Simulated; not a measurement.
Computed with DFT PBE, scalar-relativistic, plane waves, PAW. Cutoff 420 eV, Γ-centred meshes of about 0.25 Å⁻¹ or finer for metals and 0.3 Å⁻¹ for insulators (2π included), Gaussian smearing. Collinear spin where magnetic atoms keep a moment.

Relaxed structures of Mg3Co2C, with energies over the first row. Coordination counts Co or Mg atoms around C (for each partner element, those within 1.25 times its shortest distance or 1.15 times the sum of covalent radii, where it is the nearest in units of that sum or under 1.3).

| # | form | sites | V (Å³/atom) | coordination | ΔE (meV/atom) | moments |
| --- | --- | --- | --- | --- | --- | --- |
| 1 | P4/mmm | Mg 2h, 1d; Co 2f; C 1a | 21.3 | C 4 | 0 | no moments |
| 2 | P4/mmm | Mg 2h, 1d; Co 2g; C 1a | 13.3 | C 8 | 279 | ferromagnetic moments up to 1.3 μB |

A further structure, relaxed alike (no moments):

```
CELL_PARAMETERS angstrom
2.67115 0.00000 0.00000
0.00000 2.67115 0.00000
0.00000 0.00000 11.37780
ATOMIC_POSITIONS crystal
Mg 0.00000 0.00000 0.73375
Mg 0.00000 0.00000 0.26625
Mg 0.50000 0.50000 0.50000
Co 0.50000 0.50000 0.90154
Co 0.50000 0.50000 0.09846
C 0.00000 0.00000 0.00000
```

Problem. Where does it fall in the ranking, and at what energy?

Solution. It falls between rows 1 and 2, 216 meV/atom above row 1, with space group P4/mmm (No. 123) and 13.5 Å³/atom. Counting Co or Mg atoms around C, this cell has C 8 and row 1 has C 4. Mg on a site of symmetry 4mm is surrounded by 4 Mg at 2.67 Å, 4 Co at 2.69 Å, 1 C at 3.03 Å and 4 Mg at 3.26 Å; Mg on a site of symmetry 4/mmm has 4 Mg at 2.67 Å and 8 Mg at 3.26 Å; Co has 4 C at 2.20 Å, 1 Co at 2.24 Å, 4 Co at 2.67 Å and 4 Mg at 2.69 Å; C has 8 Co at 2.20 Å, 4 C at 2.67 Å and 2 Mg at 3.03 Å.

Even the lowest cell shown lies +0.25 eV/atom against the elements' standard structures at this level. A magnetic state wasn't ruled out in cells without spin, among them P4/mmm at 21.3 Å³/atom. The magnetic state reached may not be the lowest. Trial moments fell under 0.15 μB along the way in P4/mmm; another start might hold them. With atoms moved at random, row 1 (by 149 meV/atom) fell into a lower structure. Row 2 and the further cell had no clear such test and can be saddle points. Some types were kept out of the candidates beforehand, so the set may lack a known form.

Timing: 6 of the runs behind this (1 unconverged or failed) lasted 77 s to 10 min of wall time each (median 2.7 min), on 1 to 3 threads of Arm Neoverse V1. Among them: PBE cell relaxation (4 runs, 6 atoms), 77 s to 4.1 min each on one thread; PBE phonon run, 10 min on 3 threads. Launch command of the longest: `dft run input.yaml --threads 3 --pin off --max-ram 7680MiB --backend cpu --events-out ev --progress --plain --runs-dir out`. Each time covers all that its run computed. The hosts were shared, so the times are rough. The program was a development build.
